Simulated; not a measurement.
## Is this Ti₂As structure a true minimum?

All numbers below come from DFT PBE, scalar-relativistic, plane waves, PAW. Cutoff 420 eV; k points 14×14×14 on the computed 3-atom cell (Γ-centred); Gaussian smearing, width 0.10 eV; no spin polarisation.

The cell below (3 atoms, Fm-3m (No. 225)) is relaxed within its symmetry. It is a trial structure, and others of Ti₂As can lie lower.

```yaml
crystal:
  lattice:
    - [0.00000, 2.99635, 2.99635]
    - [2.99635, 0.00000, 2.99635]
    - [2.99635, 2.99635, 0.00000]
  atoms:
    - { symbol: Ti, position: [0.25000, 0.25000, 0.25000] }
    - { symbol: Ti, position: [0.75000, 0.75000, 0.75000] }
    - { symbol: As, position: [0.00000, 0.00000, 0.00000] }
```

For the test a repeat of it with 6 atoms was strained at random by about 1.5 %, the atoms were moved at random (σ = 0.05 Å), and all was relaxed without symmetry on a coarse k mesh with 0.1 eV smearing.

For metals, differences of a few meV/atom aren't resolved.

**Question.** Does it come back?

**Answer.** It returns to Fm-3m (No. 225), within 1 meV/atom of the start's energy. No instability shows in this cell, though one random start can't exclude a very soft mode.

Cost: 3 runs of about 6.7 core-minutes in all, on Arm Neoverse V1 (shared hosts).